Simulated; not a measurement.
Cu Kα1 powder pattern (kinematic, no thermal factors).
| 2θ (°) | relative intensity |
| --- | --- |
| 21.81 | 19 |
| 21.87 | 67 |
| 24.18 | 13 |
| 29.56 | 43 |
| 34.25 | 3 |
| 38.80 | 2 |
| 42.34 | 3 |
| 43.89 | 59 |
| 44.59 | 1 |
| 46.04 | 1 |
| 46.88 | 100 |
| 49.52 | 4 |
| 52.56 | 2 |
| 55.40 | 12 |
| 55.58 | 2 |
| 58.80 | 7 |
| 60.09 | 12 |
| 63.77 | 9 |
| 65.03 | 27 |
| 66.35 | 3 |
| 66.59 | 2 |
| 67.28 | 27 |
| 67.80 | 14 |
| 69.14 | 11 |
| 69.51 | 3 |
| 72.16 | 1 |
| 75.93 | 1 |
| 77.84 | 2 |
| 79.71 | 3 |
| 79.87 | 6 |
| 80.50 | 1 |
| 80.67 | 2 |
| 82.19 | 1 |
| 82.27 | 6 |
| 84.26 | 1 |
| 84.91 | 6 |
| 85.60 | 10 |
| 86.22 | 1 |
| 86.41 | 7 |
| 89.78 | 2 |

The pattern is computed from a structure relaxed with the program, DFT PBE, scalar-relativistic, plane waves, PAW. No spin polarisation. Its elements are Al, O.

Problem. Give the structure.

Solution. Al2O3.
Space group C2/c (No. 15). a = 5.065 Å, b = 8.145 Å, c = 4.867 Å, α = 90.00°, β = 112.37°, γ = 90.00°
```tsv
atom	site	symmetry	x	y	z
Al	4e	2	0.5000	0.4083	0.2500
Al	4e	2	0.5000	0.2316	0.7500
O	8f	1	0.2080	0.9048	0.0073
O	4c	-1	0.2500	0.2500	0.0000
```

A pattern alone doesn't exclude other cells with like lines; this is the one computed.

Another cell of Al2O3 relaxed alike, in Immm, lies 27 meV/atom lower, so this cell isn't the stable form at this level.

The cell was found from a structure generator's guess, not taken from experiment.

Wall-clock times, where recorded: PBE cell relaxation (2 runs, 5 to 10 atoms), 19 to 33 s each; PBE single point (10 atoms), 2.3 min. They ran on one thread of Intel Xeon Platinum 8488C (Sapphire Rapids). Launch command: `dft run input.yaml --threads 1 --pin off --max-ram 2560MiB --backend cpu --events-out ev --progress --plain --runs-dir out`. Each time covers all that its run computed. The hosts were shared, so the times are rough. The program was a development build.
